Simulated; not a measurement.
Computed with DFT PBE, scalar-relativistic, plane waves, PAW. All cells share a 420 eV cutoff and Γ-centred k meshes spaced at most about 0.3 Å⁻¹ (about 0.25 or finer for metals, 2π included). No spin polarisation in the final relaxations.

These are static total energies at zero pressure. All come from trial cells, and lower structures may exist.

Question: Order these relaxed structures of MoW by energy, lowest first, with the energy over the lowest of them.
A.

```
CELL_PARAMETERS angstrom
3.17175 0.00000 0.00000
0.00000 3.17175 0.00000
0.00000 0.00000 3.17175
ATOMIC_POSITIONS crystal
Mo 0.50000 0.50000 0.50000
W 0.00000 0.00000 0.00000
```

B.

```
CELL_PARAMETERS angstrom
1.50081 0.86649 4.20337
-1.50081 0.86649 4.20337
0.00000 -1.73299 4.20337
ATOMIC_POSITIONS crystal
Mo 0.00000 0.00000 0.00000
W 0.50000 0.50000 0.50000
```

Answer: A (0 meV/atom), B (399 meV/atom). Forms: A caesium chloride type, Pm-3m; B CuPt (L1_1) type, R-3m. Counting all near atoms (those within 1.25 times the shortest distance at each site; a plus sign parts nearer from farther groups): A has Mo 8+6, W 8+6; B has Mo 6+6, W 6+6.

Spin–orbit coupling, which can matter for W, is left out. Cells relaxed within their symmetry can be saddle points. Some types were kept out of the candidates beforehand, so the set may lack a known form.

Cost: of two of the runs behind this (PBE cell relaxation; inputs of 2 atoms), the shorter needed 15 s of wall time and the longer 2.1 min, on one thread of Intel Xeon 6975P-C (Granite Rapids). Launch command: `dft run input.yaml --threads 1 --pin off --max-ram 2560MiB --backend cpu --events-out ev --progress --plain --runs-dir out`. The hosts were shared, and the program was a development build.
